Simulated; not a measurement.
# A decomposition energy, worked out: Al3GaN4

Method: DFT PBE, scalar-relativistic, plane waves, PAW. Settings: cutoff 420 eV, Γ-centred meshes spaced at most about 0.3 Å⁻¹ (2π included), Gaussian smearing. No spin polarisation.

Formation energies are uncorrected and refer to the elements' standard structures at the same level (N₂ as a molecule).

These are static total energies at zero pressure.

A trial structure of Al3GaN4 (reached from: Al and Ga ordered on zinc blende sites; relaxed: space group I-42m (No. 121), a = 4.439 Å, c = 8.875 Å) has a formation energy of -1.120 eV/atom. At its composition the lowest mixture among the elements and 8 reference phases computed alike (others may be missing) consists of these:

| phase | source | ΔE_f (eV/atom) |
| --- | --- | --- |
| AlN (P6_3mc) | COD | -1.368 |
| GaN (P6_3mc) | Materials Project | -0.443 |

Question: Write the balanced decomposition and find its energy per atom, per formula unit and per mole of formula units.

Answer: Balancing Al, Ga and N gives Al3GaN4 → 3 AlN + GaN. The left side holds 8 atoms, and the products take 6/8 (AlN) and 2/8 (GaN) of them. The mixture therefore lies at 6/8 × (-1.368) + 2/8 × (-0.443) = -1.137 eV/atom. The reaction energy is -1.137 − (-1.120) = -0.017 eV/atom. Times 8 atoms that is -0.136 eV per Al3GaN4, and times 96.485 it is -13 kJ per mole of Al3GaN4. Decomposition is downhill, so the trial structure is unstable against this mixture. A margin this small is within the errors of the functional.
